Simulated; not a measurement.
# Two states of NiPbSe

```
Ni Se Pb
1.0
     2.84077    4.91191   -0.02125
    -2.82300    4.90166   -0.00754
    -0.01754   -3.28528    4.82534
Ni Se Pb
2 2 2
Direct
  0.98195 0.00159 0.49219
  0.48515 0.02236 0.49341
  0.27138 0.29283 0.84869
  0.73897 0.71413 0.16636
  0.50975 0.50165 0.51116
  0.00804 0.96858 0.00346
```

Method: LDA, with U_eff = 4.32 eV on Ni d (all-electron-ortho-atomic projectors); PAW, plane waves to 420 eV, 4×4×4 (shifted by 0.5, 0.5, 0.5 steps) mesh, fermi-dirac occupations (width 0.0879 eV), atoms fixed. The cell carries a charge of +1 e on a uniform background.

State A: no moments (no spin polarisation). State B: Ni1 down, Ni2 down (collinear spin).

Question: Which state is lower, and how do they differ?

Answer: State B is lower by 11.6 meV an atom at zero smearing; in free energy at this smearing B lies -8.7 meV an atom from A.

```
state  free energy (meV/atom)  largest moment in a small sphere (μB)  net moment (μB/cell)  gap on mesh (eV)  pressure (GPa)  largest force (eV/Å)
    A                     8.7                                   0.00                  0.00             metal             n/a                  1.36
    B                     0.0                                   0.55                  0.94             metal             n/a                  1.24
```

Origin: a cell with a point defect, so it need not be a known compound. Caveats: the k mesh is coarse if the cell is a metal; charged cell with a uniform background; odd electron count without spin polarisation, so a magnetic state may lie lower.

Cost: of two timed runs behind this (inputs of 6 atoms), the shorter took 27 s of wall time and the longer 61 s, on one thread (processor not recorded). The program was a development build.
